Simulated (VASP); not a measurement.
# Settings for NiO: cohesive energy

NiO, Fm-3m (no. 225), 2 atoms in the cell. PBE; PAW potentials Ni, O (PBE set). VASP 6.6.1.

Wanted: cohesive energy within 0.01 eV/atom.

Box of the free atom (Å): 12; k-point spacing (1/Å): 0.2.

## Cutoff ENCUT (eV)

| Cutoff ENCUT (eV) | Cohesive energy (eV/atom) |
|---|---|
| 320 | 4.495 |
| 400 | 4.434 |
| 460 | 4.420 |
| 525 | 4.417 |
| 600 (reference) | 4.418 |
| 725 | ran out of time |

Chosen: 460, the loosest value from which every tighter one stays within half of the tolerance (runs without a result left aside).

## All choices together

| Input | Cohesive energy (eV/atom) |
|---|---|
| program defaults with spin kept, a smaller box and a coarser mesh (naive) | 4.607 |
| chosen settings | 4.420 |
| reference settings throughout | 4.418 |

The chosen settings stay within the tolerance of the reference run, but the reference itself isn't shown to be converged in: box of the atom (Å), SIGMA of the atom, k spacing (1/Å), SIGMA of the crystal.

## The input

INCAR.step1:
```
SYSTEM = NiO
PREC = Accurate
ENCUT = 460
EDIFF = 1E-6
ISMEAR = 0
SIGMA = 0.002
LREAL = .FALSE.
LASPH = .TRUE.
ALGO = All
NELM = 300
LWAVE = .FALSE.
LCHARG = .FALSE.
GGA = PE
ISYM = 0
ISPIN = 2
MAGMOM = 2
ISEARCH = 1
LMAXMIX = 4
NBANDS = 11
```

INCAR.step2, as INCAR.step1 but for:
```
- NBANDS = 11
+ NBANDS = 9
```

INCAR.step3:
```
SYSTEM = NiO
PREC = Accurate
ENCUT = 460
EDIFF = 1E-6
ISMEAR = 1
SIGMA = 0.1
LREAL = .FALSE.
LASPH = .TRUE.
ALGO = Normal
NELM = 120
LWAVE = .FALSE.
LCHARG = .FALSE.
GGA = PE
KPAR = 4
ISPIN = 2
MAGMOM = 1 0
LMAXMIX = 4
LORBIT = 11
```

KPOINTS.step1:
```
Automatic mesh
0
Gamma
  1 1 1
  0 0 0
```

KPOINTS.step3:
```
Automatic mesh
0
Gamma
  13 13 13
  0 0 0
```

POSCAR.step1:
```
Ni
1.0
   12.0000000000      0.0000000000      0.0000000000
    0.0000000000     12.4000000000      0.0000000000
    0.0000000000      0.0000000000     12.8000000000
Ni
1
Direct
    0.5000000000      0.5000000000      0.5000000000
```

POSCAR.step2:
```
O
1.0
   12.0000000000      0.0000000000      0.0000000000
    0.0000000000     12.4000000000      0.0000000000
    0.0000000000      0.0000000000     12.8000000000
O
1
Direct
    0.5000000000      0.5000000000      0.5000000000
```

POSCAR.step3:
```
NiO
1.0
    2.9777668459      0.0000000000      0.0000000000
    1.4888834229      2.5788217351      0.0000000000
    1.4888834229      0.8596072450      2.4313364484
Ni O
1 1
Direct
    0.0000000000      0.0000000000      0.0000000000
    0.5000000000      0.5000000000      0.5000000000
```

Commands (each step's output is kept before the next begins):
```
cat potpaw_PBE.64/Ni/POTCAR > POTCAR
cp INCAR.step1 INCAR
cp KPOINTS.step1 KPOINTS
cp POSCAR.step1 POSCAR
mpirun -np 4 vasp_gam > vasp.out
cat potpaw_PBE.64/O/POTCAR > POTCAR
rm WAVECAR CHG
cp INCAR.step2 INCAR
cp POSCAR.step2 POSCAR
mpirun -np 4 vasp_gam > vasp.out
cat potpaw_PBE.64/Ni/POTCAR potpaw_PBE.64/O/POTCAR > POTCAR
rm WAVECAR CHG
cp INCAR.step3 INCAR
cp KPOINTS.step3 KPOINTS
cp POSCAR.step3 POSCAR
mpirun -np 4 vasp_std > vasp.out
```

Limits: The moments start parallel, and no other order was tried; this oxide is antiferromagnetic, which a cell with one metal atom can't hold.

The chosen input took VASP 6.6.1 548 s on 4 cores (AMD EPYC 7R43 (Zen 3)), a shared host.

## An input that fails: free atom without spin

It runs to its end, but against the unchanged starting input it is off by 1.308 eV/atom in the cohesive energy.

Changes against the starting input:
```
(steps 1 and 2)
- ISPIN = 2
- MAGMOM = 2
```
